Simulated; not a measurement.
**Zr2S (Pn-3m)**

Theory: DFT PBE, scalar-relativistic, plane waves, PAW.

Plane waves to 420 eV, a k mesh through Γ of 8×8×8 on the computed 6-atom cell and Gaussian smearing (0.10 eV); no spin polarisation.

The structure is relaxed at this level of theory with its symmetry kept, and needn't be the ground state of this composition.

```xyz
6
Lattice="5.4755 0.0000 0.0000 0.0000 5.4755 0.0000 0.0000 0.0000 5.4755" Properties=species:S:1:pos:R:3 pbc="T T T"
Zr    1.3689    1.3689    4.1067
Zr    4.1067    1.3689    1.3689
Zr    1.3689    4.1067    1.3689
Zr    4.1067    4.1067    4.1067
S     0.0000    0.0000    0.0000
S     2.7378    2.7378    2.7378
```

| Item | Value |
| --- | --- |
| Space group | Pn-3m (No. 224) |
| Volume per atom | 27.36 Å³ |
| Formation energy from the elements' standard states (uncorrected) | -0.025 eV/atom |
| Kohn–Sham band gap | none (metal) |
| Density of states at the Fermi level | 11.8 states/eV per cell |
| Orbital (Löwdin) character within 0.5 eV of the Fermi level | Zr 4d 85 %, unprojected 8 % |
| Bader charge by site (e) | Zr (4 in the cell) 0.84, S (2 in the cell) -1.68 |

Spin polarisation was left out, and a magnetic state may lie lower.

Another cell of Zr2S relaxed alike, in P-3m1, lies 1.08 eV/atom lower, so this cell isn't the stable form at this level.

The cell was found from a structure generator's guess, not taken from experiment. Löwdin shares on free-atom orbitals overweight diffuse shells.

Run times: of two of the runs behind this (PBE cell relaxation; inputs of 3 to 6 atoms), the shorter took 47 s of wall time and the longer 1.9 min, on one thread of Arm Neoverse V2. Launch command: `dft run input.yaml --threads 1 --pin off --max-ram 2560MiB --backend cpu --events-out ev --progress --plain --runs-dir out`. The hosts were shared, so the times are rough. The program was a development build.
